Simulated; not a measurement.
Nb started on an Al site in zincblende AlN, 64 atoms, charge −1

All numbers come from an electronic-structure code (PAW, plane waves, no spin–orbit coupling) at the single k point (¼, ¼, ¼) without its symmetry partners. The atoms were relaxed with PBEsol in a fixed cell; other functionals are single points on those atoms unless said otherwise. The valence top and gap of the host come from its small cell on a dense mesh, with the band extrema sought between the mesh points, lined up by the mean potential, PBEsol gap 3.19 eV, HSE06 gap 4.55 eV. The charge correction uses an assumed dielectric constant of 8.5.

Cell: a = 8.755 Å, b = 8.755 Å, c = 8.755 Å, α = 90.00°, β = 90.00°, γ = 90.00°.

Nearest atoms after relaxation, from the placed atom (for vacancies from the middle of the vacant sites): N at 1.94 Å, N at 1.97 Å, N at 2.16 Å, N at 2.16 Å, Al at 2.94 Å, Al at 2.94 Å, Al at 2.95 Å, Al at 2.95 Å.

Chemical potentials μ are those of reference phases of the elements at zero temperature by the same functional (the usual solids, diamond for C, grey Sn, and the molecules H2, N2, O2, F2, Cl2, Br2 and S8).

```tsv
functional	E(defect) − E(host) − Σ nμ + q·E_VBM (eV)	monopole (eV)	alignment (eV)	formation energy at E_F = VBM (eV)	moment (μB)	wall time, shared host
PBEsol	8.05	0.27	-0.37	7.95	1.0	14 s on NVIDIA GB200 (relaxation)
HSE06	9.22	0.27	-0.34	9.15	1.0	13 s on NVIDIA GB200
```

(1) How does the monopole term follow by hand for this cubic cell?

HSE06 one-electron levels near the gap (the ten most localised at most), from the host's valence top, not corrected for the charge's images:

```
level (eV)  spin  filling  atoms sharing it  element of the atom with most weight
     -0.29  down     1.00              31.1                                spread
     -0.19    up     1.00              39.6                                spread
     -0.18    up     1.00              32.7                                spread
     -0.18  down     1.00              40.1                                spread
     -0.14  down     1.00              24.6                                spread
      3.61    up     1.00               7.1                                    Nb
      3.68  down     1.00               3.6                                    Nb
      4.00    up     1.00              10.8                                    Nb
```

The charge may sit partly in a band of the host, at the cell's one k point and not at the band edge; then the formation energy is too high and the charge correction doesn't apply as it stands.

All elements are taken at their own reference at once; growth conditions shift these energies, within the limits that competing phases set.

One k point and a cell of this size can leave errors of several tenths of an eV in such numbers.

Results:

(1) q²·α·e²/(4πε₀)/(2εL) with the Madelung constant α = 2.837 and e²/4πε₀ = 14.40 eV·Å: 1 × 2.837 × 14.40 / (2 × 8.5 × 8.755) = 0.27 eV.
